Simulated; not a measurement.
## Structure optimisation: manganese, bcc

Method: DFT, r2SCAN, plane waves (500 eV) with PAW, scalar-relativistic. The PAW files were generated under PBE, with cores re-solved for the functional.

k-point mesh 11×11×11, Fermi-Dirac smearing 0.05 eV, starting moments 3.00, -3.00 μB. Cell and atoms relax.

Starting structure:

```yaml
crystal:
  lattice:
    - [2.86429, 0.00000, 0.00000]
    - [0.00000, 2.86429, 0.00000]
    - [0.00000, 0.00000, 2.86429]
  atoms:
    - { symbol: Mn, position: [0.00000, 0.00000, 0.00000] }
    - { symbol: Mn, position: [0.50000, 0.50000, 0.50000] }
```

Question: What cell does the relaxation end in?

Answer: Im-3m (spin ignored) with a = 3.103 Å; 14.93 Å³ per atom against 11.75 at the start (27.1 %).

Question: How much energy does the relaxation gain?

Answer: 239.4 meV per atom.

Question: Which magnetic state does it end in?

Answer: antiferromagnetic, largest moment 3.84 μB in the atomic sphere; moments 3.84, -3.84 μB.

The r2SCAN relaxation behind this (2 atoms in its input) needed 71 s of wall time on one thread of Intel Xeon Platinum 8259CL (Skylake/Cascade Lake). The host was shared, and the program was a development build.
